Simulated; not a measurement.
**KCl: electronic structure by all-electron LAPW**

What does all-electron LAPW give for the pressure and electronic structure of KCl? These runs are one point of a series: no relativity.

Computed with an electronic-structure code (DFT, PBE, all-electron LAPW, non-relativistic, unless a step's input says otherwise).

**1. The structure to begin with**

The structure is cubic, space group Fm-3m (No. 225). The conventional cell has a = 6.312 Å, b = 6.312 Å, c = 6.312 Å, α = 90.00°, β = 90.00°, γ = 90.00°. K (site symmetry m-3m) is surrounded by 6 Cl at 3.16 Å. Cl (site symmetry m-3m) is surrounded by 6 K at 3.16 Å.

Structure file:

```cif
data_structure
_symmetry_space_group_name_H-M 'P 1'
_symmetry_Int_Tables_number 1
_cell_length_a 4.4634
_cell_length_b 4.4634
_cell_length_c 4.4634
_cell_angle_alpha 60.000
_cell_angle_beta 60.000
_cell_angle_gamma 60.000
_cell_volume 62.88
loop_
_atom_site_label
_atom_site_type_symbol
_atom_site_fract_x
_atom_site_fract_y
_atom_site_fract_z
_atom_site_occupancy
K1 K 0.00000 0.00000 0.00000 1
Cl1 Cl 0.50000 0.50000 0.50000 1
```

The cell comes from a crystallographic database entry that wasn't checked; take it as a given geometry, which may be far from equilibrium.

Atoms are numbered in the order of the input: K1, Cl2.

**2. All-electron LAPW**

input.yaml reads:

```yaml
crystal:
  lattice:
    - [0.0, 3.1561, 3.1561]
    - [3.1561, 0.0, 3.1561]
    - [3.1561, 3.1561, 0.0]
  atoms:
    - { symbol: K, position: [0.0, 0.0, 0.0] }
    - { symbol: Cl, position: [0.5, 0.5, 0.5] }
kpoints:
  mp_grid: { grid: [7, 7, 7] }
  band_path:
    path:
      - [0.0, 0.0, 0.0]
      - [0.5, 0.0, 0.5]
      - [0.625, 0.25, 0.625]
      - [0.375, 0.375, 0.75]
      - [0.0, 0.0, 0.0]
      - [0.5, 0.5, 0.5]
      - [0.5, 0.25, 0.75]
      - [0.5, 0.0, 0.5]
    npoints: 5
scf:
  occupations: { method: fermi_dirac, width: 0.03 }
hamiltonian:
  xc: pbe
  pseudopotentials:
    kind: all_electron
    lapw: { basis_error: 0.0005 }
    relativity: none
output:
  forces: true
  stress: true
  eigenvalues: true
```

Run with:

```
$ dft run input.yaml --threads 1 --pin off --max-ram 2048MiB --backend cpu --events-out ev --progress --plain --runs-dir out
```

Before running it: what results should come out? Wanted: pressure; gap.

The runs gave:

```
  quantity                 value
  pressure         LAPW 0.62 GPa
gap (LAPW)  5.24 eV, direct at Γ
```

**Reading.** At this geometry the cell is under compression of 0.6 GPa, so it would expand if let go. The gap is 5.24 eV, direct at Γ. It is the Kohn-Sham gap of a semilocal functional, which mostly lies below the gap found in experiment. Against the measured gap of KCl, 8.68 eV (a printed reference work, monograph), the calculated 5.24 eV is off by -39.7 %. Semilocal functionals fall short of gaps. The calculation has no temperature and no excitons.

**Sources of the measured values.**

From a printed reference work, monograph, for a bulk crystal of KCl: band gap 8.68 eV.

Timing: the run behind this (2 atoms in its input) took 5.2 s of wall time on one thread (processor not recorded). The program was a development build.
